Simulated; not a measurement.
Below is a relaxed structure of Be2ZnO3. The cell was found from a structure generator's guess, not taken from experiment.

Computed with an electronic-structure code, DFT PBE, scalar-relativistic, plane waves, PAW. Cutoff 420 eV, Γ-centred mesh, Gaussian smearing, no spin polarisation.

```cif
data_structure
_symmetry_space_group_name_H-M 'P 1'
_symmetry_Int_Tables_number 1
_cell_length_a 5.0288
_cell_length_b 5.0288
_cell_length_c 4.6341
_cell_angle_alpha 90.000
_cell_angle_beta 90.000
_cell_angle_gamma 59.771
_cell_volume 101.25
loop_
_atom_site_label
_atom_site_type_symbol
_atom_site_fract_x
_atom_site_fract_y
_atom_site_fract_z
_atom_site_occupancy
Be1 Be 0.01367 0.33391 0.00103 1
Be2 Be 0.66609 0.98633 0.00103 1
Be3 Be 0.98633 0.66609 0.50103 1
Be4 Be 0.33391 0.01367 0.50103 1
Zn1 Zn 0.31988 0.68012 0.99185 1
Zn2 Zn 0.68012 0.31988 0.49185 1
O1 O 0.04859 0.33573 0.36070 1
O2 O 0.28390 0.71610 0.42564 1
O3 O 0.66427 0.95141 0.36070 1
O4 O 0.71610 0.28390 0.92564 1
O5 O 0.95141 0.66427 0.86070 1
O6 O 0.33573 0.04859 0.86070 1
```

Energies over the elements count from the elements' standard structures at the same level (O₂ as a molecule), with no fitted energy shifts.

(1) What space group does it have?

(2) What is its formation energy per atom?

(3) Is it a metal?

Results:

(1) Cmc2_1 (No. 36), with Be and Zn ordered on wurtzite sites. Conventional cell: a = 8.720 Å, b = 5.011 Å, c = 4.634 Å. Be is surrounded by 4 O at 1.66–1.68 Å; Zn is surrounded by 4 O at 1.99–2.02 Å; O on a site of symmetry 1 is surrounded by 3 Be at 1.66–1.68 Å and 1 Zn at 1.99 Å; O on a site of symmetry m has 2 Be at 1.67 Å and 2 Zn at 2.01–2.02 Å.

(2) −2.271 eV/atom. It lies below the elements, which doesn't yet make it stable against other compounds or structures.

(3) No, the gap on the 6×6×6 mesh is 3.75 eV.

The last run used a 6×6×6 mesh for its 12-atom cell and Gaussian smearing of 0.02 eV. Kohn–Sham gaps at this level usually fall short of measured ones. A later test with randomly moved atoms came back to the same energy, though modes that don't fit the test's cell weren't probed.

Wall-clock times with 12 atoms in the input, where recorded: PBE single point, 37 s; PBE cell relaxation (2 runs), 2.3 to 6.3 min each. They ran on one thread of Intel Xeon at 2.5 GHz (Skylake/Cascade Lake). Launch command: `dft run input.yaml --threads 1 --pin off --max-ram 2560MiB --backend cpu --events-out ev --progress --plain --runs-dir out`. The times give a sense of scale, and aren't a controlled comparison. The hosts were shared with other jobs. The program was a development build.
